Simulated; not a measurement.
Start of a relaxation of Al₃BSb₄:

```
Al B Sb
1.0
     3.94512    0.00000    0.00000
    -1.97256    3.41657    0.00000
     0.00000    0.00000   12.98034
Al B Sb
3 1 4
Direct
  0.66667 0.33333 0.25019
  0.66667 0.33333 0.75019
  0.33333 0.66667 0.50019
  0.33333 0.66667 0.00019
  0.66667 0.33333 0.43736
  0.66667 0.33333 0.93736
  0.33333 0.66667 0.18736
  0.33333 0.66667 0.68736
```

Theory: DFT PBE, scalar-relativistic, plane waves, PAW. Cutoff 420 eV, Gaussian smearing, Γ-centred meshes. Cell and atoms relax first on a coarse mesh and then on a finer one. In between, the cell is made exact in the group found at 0.06 Å. In metals the finer mesh still leaves noise of several meV/atom or more. The steps can't lower the symmetry of their start. No spin polarisation.

A guess keeps its type if space group and coordination stay and the shape of the cell changes little (axis ratios within about 15 %, angles within 6°); the volume may change.

Q: Does this structure survive the relaxation?

A: It keeps its type. The symmetry stays P3m1 (No. 156). The volume per atom grows by 24.4 %, from 21.9 to 27.2 Å³. The shortest distance goes from 2.42 Å (Al–Sb and B–Sb) to 2.32 Å (B–Sb). The ratio c/a of the conventional cell changes by a factor of 1.02. Counting neighbours within 15 % of an atom's shortest distance, the start has Al 4, B 4, Sb 4 and the end Al 4, B 4, Sb 4.

Formation energies are uncorrected and refer to the elements' standard structures at the same level.

Q: At what energy does it end?

A: +0.11 eV/atom. It can't be a ground state, since the elements alone are lower.

The last run used a 12×12×4 mesh (in the run's order of axes) for its 8-atom cell and Gaussian smearing of 0.10 eV. These runs have no spin–orbit coupling, which can matter for Sb. Symmetry constrained the relaxation, so the result can be a saddle point. Another cell of Al3BSb4 relaxed alike, in I-42m, lies 74 meV/atom lower, so this cell isn't the stable form at this level.

Wall times with 8 atoms in the input, where recorded: PBE single point, 6.2 s; PBE cell relaxation (3 runs), 63 s to 3.7 min each. They ran on one thread of Intel Xeon Platinum 8488C (Sapphire Rapids). Launch command: `dft run input.yaml --threads 1 --pin off --max-ram 2560MiB --backend cpu --events-out ev --progress --plain --runs-dir out`. This isn't a like-for-like benchmark. The hosts were shared, and the program was a development build.
